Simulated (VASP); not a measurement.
Crystal: Ti2SnTe2.

```
Ti Sn Te
1.0
    -2.39515    3.02010    4.62963
     2.39515   -3.02010    4.62963
     2.39515    3.02010   -4.62963
Ti Sn Te
2 1 2
Direct
  0.74223 0.50000 0.24223
  0.25777 0.50000 0.75777
  0.00000 0.00000 0.00000
  0.69915 0.19915 0.50000
  0.30085 0.80085 0.50000
```

The cell was built by a generator and needn't be a form met in nature.

* Program: VASP 6.6.1
* Task: relaxation of cell and atoms
* Functional: PBE
* Potentials or basis: VASP PAW PBE potentials, release 64 (Ti_sv, Sn_d, Te)
* Cutoff: 520 eV
* k mesh: 4 × 4 × 4
* Occupations: gaussian, width 0.15 eV
* Spin: no spin polarisation

At the start: pressure -7.6 GPa; volume 26.79 Å³/atom.

Problem. How do energy, volume and symmetry change on relaxing?

Solution. Over 7 steps the energy falls by 111.5 meV/atom and the volume is 23.01 Å³/atom (-14.1 %); space group Immm (No. 71, to 0.05 Å).

The path:
```
step  energy change (eV)  largest force (eV/Å)  pressure (GPa)  volume (Å³)
   1              0.0000                0.3370           -7.65       133.96
   2             -0.4895                0.3196            3.91       110.66
   3             -0.5367                0.3197           -0.14       115.38
   4             -0.5370                0.3147            0.11       115.03
   5             -0.5546                0.1404            0.21       114.59
   6             -0.5559                0.0894            0.26       114.46
   7             -0.5573                0.0497            0.05       115.06
```

Final structure:
```
CELL_PARAMETERS angstrom
-2.28498 2.90219 4.33770
2.28498 -2.90219 4.33770
2.28498 2.90219 -4.33770
ATOMIC_POSITIONS crystal
Ti 0.74367 0.50000 0.24367
Ti 0.25633 0.50000 0.75633
Sn 0.00000 0.00000 0.00000
Te 0.69511 0.19511 0.50000
Te 0.30489 0.80489 0.50000
```

Caveat: the k mesh is coarse (spacing up to 0.42 Å⁻¹), so the values aren't converged.

Timing: the PBE cell relaxation behind this (5 atoms in its input) needed 3.1 min (wall time) on one MPI rank of Intel Xeon 6975P-C (Granite Rapids). Command: `mpirun -np 1 vasp_std > vasp.out`. The host was shared with other jobs, which can slow a run.
